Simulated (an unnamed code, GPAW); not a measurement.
# A Au chain with one Na atom in line: relaxation, then transmission at several levels, part 2 of 4

Wanted: T(E) of a Au chain with one Na atom in line at a relaxed geometry in two programs, beside the unrelaxed structure.

GPAW 26.7.0 and the unnamed code; unnamed-code plane waves; relaxation of the junction with the lead ends held (the session's first sound run).

So far. Step 2 (Relaxing the atoms): The relaxation lowered the energy of the cell by 0.277 eV.

## 3. Plane-wave reference (PBE)

A plane-wave run comes first: its basis does not favour the atoms, so it serves as the reference for the orbital bases.

This step: unnamed-code plane waves; Landauer transmission by layers, zero bias (unnamed code).

input.yaml

```yaml
crystal:
  lattice:
    - [9.0, 0.0, 0.0]
    - [0.0, 9.0, 0.0]
    - [0.0, 0.0, 34.2102]
  atoms:
    - { symbol: Au, position: [0.5, 0.5, 0.0380003625] }
    - { symbol: Au, position: [0.5, 0.5, 0.1140010874] }
    - { symbol: Au, position: [0.5, 0.5, 0.1900018123] }
    - { symbol: Au, position: [0.5, 0.5, 0.2660025373] }
    - { symbol: Au, position: [0.5963240112, 0.5524556155, 0.3365118209] }
    - { symbol: Au, position: [0.52531066, 0.528060614, 0.4103888494] }
    - { symbol: Na, position: [0.5913613272, 0.5536467456, 0.5002359641] }
    - { symbol: Au, position: [0.5346695152, 0.5085329077, 0.5896728687] }
    - { symbol: Au, position: [0.5927201318, 0.5581640562, 0.6634564] }
    - { symbol: Au, position: [0.5, 0.5, 0.7339974627] }
    - { symbol: Au, position: [0.5, 0.5, 0.8099981877] }
    - { symbol: Au, position: [0.5, 0.5, 0.8859989126] }
    - { symbol: Au, position: [0.5, 0.5, 0.9619996375] }
kpoints:
  mp_grid: { grid: [1, 1, 3] }
hamiltonian:
  xc: pbe
scf:
  occupations: { method: fermi_dirac, width: 0.1 }
output:
  transmission:
    leads: [[0, 1]]
    e_range: [-2, 2]
    de: 0.025
    kmesh: [1, 1]
    reduced_basis: true
  write_potential: true
  write_density: true
  volumetric_format: npy
  elf: true
```

Started as:

```console
$ dft run input.yaml --threads 4 --pin off --max-ram 8192MiB --backend cpu --events-out ev --progress --plain --runs-dir out
```

Numbers of over 12 decimals in the logs are rounded to 6 here.

The log of the run:

```text
[...]
Crystal: 13 atoms, lattice volume = 2771.026 Å³
Basis set: ecut = 420 eV, 54095 PW (Γ)
Bands: 143, of which v1, the nominal top of the filled ones, is band 119 counted from 1 (118 counted from 0)
Symmetry: 1 space group operations
[...]
k-points: 2 of 3 (time reversal used)
[...]
SCF iter   1: F=—  HF=-159262.025923 eV  |F-HF|=—  |Δ(HF+E_count)|=         —  Δρ=4.15e-3  dr2=5.77e0  ethr=1.77e-3  ⟨swp⟩=9.0  Hψ=1296  notcnv=0  defer=11
[...]
SCF iter  11: F=-159261.678066 eV  HF=-159261.678066 eV  |F-HF|=7.72e-8  |Δ(HF+E_count)|=   1.37e-6  Δρ=1.26e-6  dr2=5.70e-8  ethr=4.22e-11  ⟨swp⟩=15.5  Hψ=1340  notcnv=0
SCF 1 converged in 11 iterations: F = -159261.678066 eV  dr2 = 5.70e-8
[...]
transmission: 43 of 258 steps passed
transmission: 86 of 258 steps passed
[...]
transmission: 258 of 258 steps passed
WARN: The output density's exchange-correlation potential varies sharply where the density is thin. Do not read a vacuum level from v_tot or v_xc, or from such a field of the output density. On a cell that repeats whose density bears no net charge and no dipole along the vacuum's axis use v_es (v_loc + v_h of the components); under efield.dipole_correction with no amplitude use v_es + v_field, which holds any externa [...]
SCF converged after 11 iterations
Free energy (F): -159261.678066 eV
[...]
Internal energy: -159261.303062 eV  (E = F + TS)
E sigma→0 (E₀):  -159261.490564 eV
Entropy (-TS):   -0.375004 eV (-28.846 meV/atom)
Fermi energy:    -3.986040 eV
[...]
--- Band table (eV) ---
  k-point 0: bands = [... 115 lower, -4.2628, -4.2087, -4.1799, -4.1600, -3.5729, -3.1942, -2.1661, -1.5805, ... 20 higher]
  k-point 1: bands = [... 115 lower, -4.2668, -4.2100, -4.1797, -4.0961, -3.7050, -3.0113, -2.3854, -1.3079, ... 20 higher]
--- Transmission ---
  basis      : 717 plane waves across, 43 finite elements along
  points     : 1, standing for a mesh of 1 x 1
  filling    : by the input's occupations and mesh, since the crystals that have channels conduct as metals do. If one of these is a semiconductor, that mesh has misplaced its level
  energies   : 161 from -2.000000 to 2.000000 eV about the Fermi level, 0.025000 eV apart; the leads are filled to 0.000000 eV, and channels, transmission and decay are at 0.000000 eV
  crystal 0  : Au1, at the sites [0, 1], period 2.6000 Å, over 20.80 Å; its Hamiltonian steps by up to 30.8 meV: too much for a lead, lay more layers or, if its atoms are ordered, name the step of that order
    offset         : up to 0.0000 Å between an atom of the period and one for which it stands
    filled         : 103.6 meV over the level at which it is neutral
    channels       : 1.000000e0 a spin
    conductance    : 9.7539e13 S/m² at 300 K; may be off by some 0.0 % by where its bands' edges are placed, 67.5 % from the distance to neutral
  junction   : crystal 0 to crystal 0, 0.70 to 32.31 Å
    transmission   : 1.617440e-1 a spin
    error estimate : 7.347187e-6 a spin from the reduction of the transverse basis, at the most 1.955054e-4 at -1.275000 eV
    conductance    : 1.5387e13 S/m² at 300 K (1.5403e13 on every other energy)
    error estimate : 0.1 % from the energy spacing and 0.0 % from band edges of the leads and from resonances (wavevectors taken as independent; lower de), 0.0 % from the reduction of the transverse basis, 12.0 % from the steps of its leads' Hamiltonians or their offsets (lay more layers), 23.7 % from the distance to neutral
    resistance     : 5.4740e-2 Ω µm² beyond half of each lead's own
```

Elapsed: 1.9 min, on 4 threads of Arm Neoverse V1, shared host; peak memory 3.4 GiB; 6.4 min of CPU time.

The column dr2 measures how far the density is from self-consistency, as an energy; F and HF (Harris–Foulkes) agree once it is small.

This step gave:

* lead level: 0 eV from the Fermi level
* transmission at the Fermi level (one spin): 0.1617
* open channels of the lead at the Fermi level (one spin): 1
* step of the potential along the lead: 30.8 meV
* offset of the lead: 0 Å
* filling of the lead less its bulk value, in size: 103.6 meV
* conductance: 0.1609 G₀

One spin. Table of transmission, zone mean by energy, zero at the Fermi level:

```tsv
energy (eV)	transmission, zone mean
-2.000	0.00268
-1.800	0.00260
-1.600	0.00177
-1.450	0.0329
-1.400	0.00887
-1.250	0.183
-1.200	0.0525
-1.000	0.0340
-0.800	0.0788
-0.600	0.105
-0.400	0.0978
-0.250	0.144
-0.200	0.110
0.000	0.162
0.200	0.215
0.400	0.261
0.600	0.294
0.800	0.310
0.900	0.312
1.000	0.310
1.200	0.298
1.400	0.282
1.600	0.267
1.800	0.260
2.000	0.264
```

One spin. Open channels, zone mean against energy, zero at the Fermi level:

```tsv
energy (eV)	open channels, zone mean
-2.000	3
-1.900	3
-1.800	3
-1.700	3
-1.600	3
-1.500	3
-1.400	5
-1.300	5
-1.200	5
-1.100	6
-1.000	6
-0.900	4
-0.800	4
-0.700	4
-0.600	4
-0.500	4
-0.400	4
-0.300	4
-0.200	3
-0.100	1
0.000	1
0.100	1
0.200	1
0.300	1
0.400	1
0.500	1
0.600	1
0.700	1
0.800	1
0.900	1
1.000	1
1.100	1
1.200	1
1.300	1
1.400	1
1.500	1
1.600	1
1.700	1
1.800	1
1.900	1
2.000	1
```

Crystal 0, spin -, k parallel (0, 0); distinct values, listed up to 1.5 1/Å. The Im kz of the slowest decaying states by energy, zero at the Fermi level:

```tsv
energy (eV)	decay 1 (Å⁻¹)	decay 2 (Å⁻¹)	decay 3 (Å⁻¹)	decay 4 (Å⁻¹)
-2.0000	0.624	0.703	0.704	1.45
-1.7500	0.533	0.533	0.534	1.43
-1.5000	0.176	0.177	0.420	1.41
-1.2500	0.256	1.39	1.39	1.39
-1.0000	1.36	1.36	1.36	1.47
-0.7500	0.418	0.418	1.34	1.34
-0.5000	0.599	0.599	1.31	1.32
-0.2500	0.713	0.713	1.29	1.29
0.0000	0.124	0.126	0.255	0.795
0.2500	0.212	0.213	0.362	0.859
0.5000	0.264	0.265	0.440	0.910
0.7500	0.301	0.301	0.501	0.953
1.0000	0.328	0.328	0.551	0.990
1.2500	0.347	0.347	0.593	1.02
1.5000	0.360	0.360	0.628	1.05
1.7500	0.368	0.368	0.658	1.06
2.0000	0.371	0.371	0.684	1.02
```

Crystal 0, spin -, k parallel (0, 0). The Re kz of states that move upwards by energy, zero at the Fermi level:

```tsv
energy (eV)	channel 1 (Å⁻¹)	channel 2 (Å⁻¹)	channel 3 (Å⁻¹)	channel 4 (Å⁻¹)	channel 5 (Å⁻¹)	channel 6 (Å⁻¹)
-2.000	-0.694	-0.693	0.642	-	-	-
-1.800	-0.629	-0.628	0.670	-	-	-
-1.600	-0.569	-0.568	0.699	-	-	-
-1.400	-0.511	-0.510	0.298	0.298	0.731	-
-1.200	-0.454	-0.453	0.622	0.623	0.765	-
-1.000	-0.397	-0.396	0.220	0.805	0.948	0.948
-0.800	-0.338	-0.337	0.374	0.854	-	-
-0.600	-0.276	-0.275	0.478	0.918	-	-
-0.400	-0.205	-0.203	0.558	1.01	-	-
-0.200	-0.107	-0.105	0.621	-	-	-
0.000	0.671	-	-	-	-	-
0.200	0.712	-	-	-	-	-
0.400	0.746	-	-	-	-	-
0.600	0.776	-	-	-	-	-
0.800	0.802	-	-	-	-	-
1.000	0.827	-	-	-	-	-
1.200	0.849	-	-	-	-	-
1.400	0.870	-	-	-	-	-
1.600	0.891	-	-	-	-	-
1.800	0.911	-	-	-	-	-
2.000	0.930	-	-	-	-	-
```

The electrostatic potential energy of an electron (with the applied field's), less the Fermi level, planar mean oscillates, so the rows of the table below give means over windows of 2.57 Å about each position, cut where the curve ends. Its maxima inside the range that stand out by 2 % of the span (Å: eV): 2.6: 6.06, 5.1: 6.04, 7.8: 5.95, 10.3: 5.65, 12.7: 5.44, 15.3: 4.72, 19.0: 4.72, 21.5: 5.44, 23.9: 5.65, 26.4: 5.95, 29.1: 6.04, 31.6: 6.06. Its minima: 1.3: 4.45, 3.8: 4.45, 6.6: 4.39, 9.1: 4.26, 11.5: 4.01, 14.1: 3.60, 17.1: 2.80, 20.1: 3.60, 22.7: 4.00, 25.1: 4.26, 27.7: 4.39, 30.4: 4.45, 32.9: 4.45.

Table of electrostatic potential energy of an electron (with the applied field's), less the Fermi level, planar mean by z; means over each step:

z (Å), electrostatic potential energy of an electron (with the applied field's), less the Fermi level, planar mean (eV) and a bar from the least value:
```
     1.28       5.26 ##############################
     3.85       5.26 ##############################
     6.42       5.20 #############################
     8.99       5.06 ##########################
    11.56       4.79 #####################
    14.13       4.35 ############
    16.70       3.72 
    19.27       4.20 #########
    21.84       4.68 ###################
    24.41       4.91 #######################
    26.98       5.18 ############################
    29.55       5.26 ##############################
    32.12       5.27 ##############################
```

The valence density, planar mean oscillates, so the rows of the table below give means over windows of 2.57 Å about each position, cut where the curve ends. Its maxima inside the range that stand out by 2 % of the span (Å: e/Å³): 1.3: 0.211, 3.8: 0.210, 6.6: 0.210, 9.1: 0.212, 11.5: 0.211, 14.0: 0.210, 17.1: 0.139, 20.2: 0.210, 22.7: 0.211, 25.1: 0.212, 27.7: 0.210, 30.4: 0.210, 32.9: 0.211. Its minima: 2.6: 0.0151, 5.1: 0.0155, 7.8: 0.0153, 10.3: 0.0193, 12.8: 0.0171, 16.1: 0.00299, 18.2: 0.00306, 21.4: 0.0172, 23.9: 0.0193, 26.4: 0.0153, 29.1: 0.0155, 31.6: 0.0151.

Table of valence density, planar mean by z; means over each step:

```tsv
z (Å)	valence density, planar mean (e/Å³)
1.28	0.0911
3.85	0.0912
6.42	0.0911
8.99	0.0918
11.56	0.0920
14.13	0.0914
16.70	0.0402
19.27	0.0750
21.84	0.0940
24.41	0.0977
26.98	0.0903
29.55	0.0902
32.12	0.0900
```

Valence density in the ca plane at fractional y = 0.552, with atoms of Au and Na within 0.2 Å of it. It is the smooth field of the valence electrons, not physical close to the nuclei.

Values in units of 1e0 e/Å³, 13 rows by 16 columns, each cell a mean:
```
0.0 0.0 0.0 0.0 0.0 0.0 0.0 0.0 0.0 0.0 0.0 0.0 0.0 0.0 0.0 0.0
0.0 0.0 0.0 0.0 0.0 0.0 0.0 0.0 0.0 0.0 0.0 0.0 0.0 0.0 0.0 0.0
0.0 0.0 0.0 0.0 0.0 0.0 0.0 0.0 0.0 0.0 0.0 0.0 0.0 0.0 0.0 0.0
0.0 0.0 0.0 0.4 0.5 0.1 0.1 0.0 0.0 0.0 0.0 0.0 0.1 0.1 0.2 0.5
0.1 0.2 0.2 4.0 5.3 0.3 0.8 0.3 0.1 4.6 0.8 0.1 0.8 0.4 1.9 6.4
0.4 2.6 0.8 5.0 6.5 0.9 6.8 1.7 0.1 8.5 1.5 0.3 5.1 2.3 2.7 8.8
0.6 5.6 1.5 0.8 1.0 0.7 7.2 1.7 0.1 0.3 0.1 0.2 4.2 1.9 0.5 1.4
0.2 1.4 0.4 0.1 0.1 0.1 0.9 0.3 0.0 0.0 0.0 0.1 0.4 0.2 0.1 0.1
0.0 0.1 0.0 0.0 0.0 0.0 0.1 0.0 0.0 0.0 0.0 0.0 0.0 0.0 0.0 0.0
0.0 0.0 0.0 0.0 0.0 0.0 0.0 0.0 0.0 0.0 0.0 0.0 0.0 0.0 0.0 0.0
0.0 0.0 0.0 0.0 0.0 0.0 0.0 0.0 0.0 0.0 0.0 0.0 0.0 0.0 0.0 0.0
0.0 0.0 0.0 0.0 0.0 0.0 0.0 0.0 0.0 0.0 0.0 0.0 0.0 0.0 0.0 0.0
0.0 0.0 0.0 0.0 0.0 0.0 0.0 0.0 0.0 0.0 0.0 0.0 0.0 0.0 0.0 0.0
```
Columns run along c (16.0 Å, from fractional 0.22 to 0.69 of the cell), rows up along a (9.0 Å). Atoms in or near the plane, at fractional coordinates: Au at (0.34, 0.60), Na at (0.50, 0.59), Au at (0.66, 0.59).

Electrostatic potential energy in the ca plane at fractional y = 0.552, with atoms of Au and Na within 0.2 Å of it. With pseudopotentials it is smooth inside the atoms' cores, unlike the true potential.

Values in eV, 13 rows by 16 columns, each cell a mean:
```
  2   2   2   2   2   2   1   1   1   0   0   1   1   2   2   2
  2   2   2   2   2   2   1   1   0   0   0   1   1   2   2   2
  2   2   2   1   1   2   2   1  -1  -2  -1   0   1   2   1   1
  2   2   1  -5  -7   1   1   1  -2  -6  -4   0   1   1  -2  -8
  1  -1  -2 -33 -39  -4 -10  -3  -4 -31 -13  -2 -10  -5 -22 -44
 -4 -29 -12 -37 -43 -13 -46 -19  -5 -40 -17  -5 -42 -25 -27 -48
 -9 -46 -19 -10 -13 -11 -47 -21  -3 -10  -5  -4 -38 -22  -7 -18
 -2 -18  -5   1   1  -1 -12  -4  -1  -2  -1  -1  -6  -2   1   1
  1   0   1   2   2   2   1   1   0   0   0   1   1   1   2   2
  2   2   2   2   2   2   2   1   1   0   0   1   1   2   2   2
  2   2   2   2   2   2   1   1   1   1   1   1   1   2   2   2
  2   2   2   2   2   2   1   1   1   1   1   1   1   2   2   2
  2   2   2   2   2   2   1   1   1   1   1   1   1   2   2   2
```
Columns run along c (16.0 Å, from fractional 0.22 to 0.69 of the cell; values clipped at the 3rd and 97th percentile), rows up along a (9.0 Å). Atoms in or near the plane, at fractional coordinates: Au at (0.34, 0.60), Na at (0.50, 0.59), Au at (0.66, 0.59).

ELF in the ca plane at fractional y = 0.552, with atoms of Au and Na within 0.2 Å of it. It is the smooth field of the valence electrons, not physical close to the nuclei.

Values, 13 rows by 16 columns, each cell a mean:
```
0.00 0.00 0.00 0.01 0.01 0.00 0.01 0.01 0.01 0.00 0.00 0.01 0.01 0.00 0.01 0.01
0.00 0.01 0.01 0.05 0.05 0.02 0.02 0.05 0.03 0.01 0.02 0.06 0.05 0.01 0.03 0.06
0.02 0.03 0.05 0.16 0.17 0.06 0.10 0.17 0.09 0.01 0.04 0.18 0.15 0.07 0.12 0.19
0.07 0.15 0.12 0.30 0.32 0.15 0.25 0.31 0.12 0.08 0.04 0.30 0.29 0.18 0.23 0.36
0.18 0.30 0.23 0.46 0.52 0.24 0.38 0.38 0.14 0.51 0.24 0.33 0.39 0.30 0.36 0.57
0.27 0.47 0.32 0.50 0.55 0.31 0.57 0.42 0.16 0.49 0.29 0.32 0.54 0.41 0.40 0.62
0.29 0.55 0.35 0.33 0.36 0.29 0.59 0.37 0.13 0.21 0.09 0.28 0.52 0.39 0.29 0.41
0.22 0.42 0.28 0.17 0.18 0.21 0.39 0.26 0.13 0.01 0.07 0.23 0.35 0.28 0.16 0.21
0.12 0.26 0.20 0.05 0.05 0.13 0.25 0.18 0.08 0.02 0.05 0.14 0.23 0.17 0.05 0.06
0.04 0.11 0.09 0.01 0.01 0.05 0.12 0.09 0.03 0.00 0.01 0.06 0.11 0.07 0.01 0.01
0.01 0.03 0.03 0.00 0.00 0.01 0.04 0.03 0.01 0.00 0.00 0.02 0.03 0.02 0.00 0.00
0.00 0.00 0.00 0.00 0.00 0.00 0.01 0.01 0.00 0.00 0.00 0.00 0.01 0.00 0.00 0.00
0.00 0.00 0.00 0.00 0.00 0.00 0.00 0.00 0.00 0.00 0.00 0.00 0.00 0.00 0.00 0.00
```
Columns run along c (16.0 Å, from fractional 0.22 to 0.69 of the cell), rows up along a (9.0 Å). Atoms in or near the plane, at fractional coordinates: Au at (0.34, 0.60), Na at (0.50, 0.59), Au at (0.66, 0.59).

The largest of the program's own error estimates on the conductance is 24 %. T at the Fermi level is 0.162; the potential still steps by 30.8 meV from one lead period to the next, more than the program accepts for a lead, so the cell is too short for a firm reference, and the program's own error estimates apply.

(Part 2 of 4 ends here.)

[Logs are printed without paths, hosts, clocks, repeated set-up lines and the standing remarks that a program may print on its own settings, such as how far it seeks lower states.]

[Hosts, paths, dates, database ids (printed as entryN), source tags and the programs' standing remarks are cut or masked in the printed files.]
